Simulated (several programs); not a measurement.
## InSb (wurtzite) from semi-empirical methods to plane-wave DFT

InSb (wurtzite), relaxed with r2SCAN in the unnamed code, was computed with several methods. The symmetry is P6_3mc (No. 186, hexagonal); a = 4.625 Å, c = 7.610 Å in the conventional setting, 35.24 Å³ an atom. In has 4 Sb at 2.84–2.85 Å; Sb has 4 In at 2.84–2.85 Å. All values are calculated for a non-magnetic cell, which may be hypothetical.

```
CELL_PARAMETERS angstrom
4.62472 0.00000 0.00000
-2.31236 4.00512 0.00000
0.00000 0.00000 7.61007
ATOMIC_POSITIONS crystal
In 0.33333 0.66667 0.00049
In 0.66667 0.33333 0.50049
Sb 0.33333 0.66667 0.37451
Sb 0.66667 0.33333 0.87451
```

Gaps and times are for a single point on this cell; volume and bulk modulus come from each method's own relaxation or energy curve at fixed shape, which is too stiff where a cell has free coordinates or axes. Times are rough, from shared hosts (Arm Neoverse V1), and each method has its own mesh and cell size. A double dagger marks a value from a curve with shape and coordinates held. A star marks a curve whose lowest point is an end point. PM6 (MOPAC), PM7 (MOPAC), GFN2-xTB (tblite) treat a cluster of cells at its zone centre, which samples few k points: where these miss a band edge, the gap comes out too large for that reason alone. Gaps from k meshes are read at a limited set of points (mesh, symmetry points, PBE's band edges), so each method's own least gap may be somewhat smaller. xTB and the PM methods were fitted mostly to molecules, and can miss a solid's gap by electronvolts. Minimal bases can be far off for gaps. Times of the plane-wave rungs are withheld (a dash), since they come from other jobs, hosts and meshes; the meshes of hybrids and Hartree-Fock don't converge their gaps to the digits shown. d marks a direct gap, i an indirect one (no mark: not told apart), a dash a value that wasn't computed or didn't pass its checks.

```tsv
method	kind	gap (eV)	own volume (Å³/atom)	bulk modulus (GPa)	atoms computed	processor time
PBEsol	semilocal	–	34.66	–	4	–
light PBE (260 eV, its own mesh)	light plane-wave	0	–	–	4	2.8 s
PM7 (MOPAC)	semi-empirical	5.96	31.45*‡	–	cluster	–
PBE/SZV (CP2K)	small basis	0	37.26‡	40‡	4	–
GFN2-xTB (tblite)	tight binding	0.05	–	–	cluster	–
PBE	semilocal	0	36.58	37‡	4	–
PM6 (MOPAC)	semi-empirical	6.13	–	–	cluster	–
LDA	semilocal	0	33.57	–	4	–
PBE/single zeta (GPAW)	small basis	0	–	–	4	–
r2SCAN	semilocal	0.05 d	35.24	42‡	4	–
PBE/DZVP (CP2K)	small basis	0	36.96‡	37‡	4	–
PBE+SOC	semilocal	0.08 d	–	–	4	–
HSE06	hybrid	0.27 d	35.03	–	4	–
PBE0	hybrid	0.81 d	–	–	4	–
```

Against HSE06 (0.27 eV) the nearest gap at the points sampled is that of PBE+SOC (-0.19 eV) and the farthest that of PM6 (MOPAC) (+5.86 eV). HSE06 is only a yardstick of convenience, and nearness to it can be luck.

Volumes against r2SCAN's: PBEsol -1.7 %, PBE +3.8 %, LDA -4.7 %, HSE06 -0.6 %.

Runs without a result: GFN1-xTB (tblite) (single point).

With PBE the bands overlap or touch, or nearly. Semilocal functionals can close a real gap, so this doesn't show a metal; small gaps of other methods may in turn close between the points read or with spin-orbit coupling, and the solid may be a semimetal.

Only the rows marked +SOC include spin-orbit coupling.
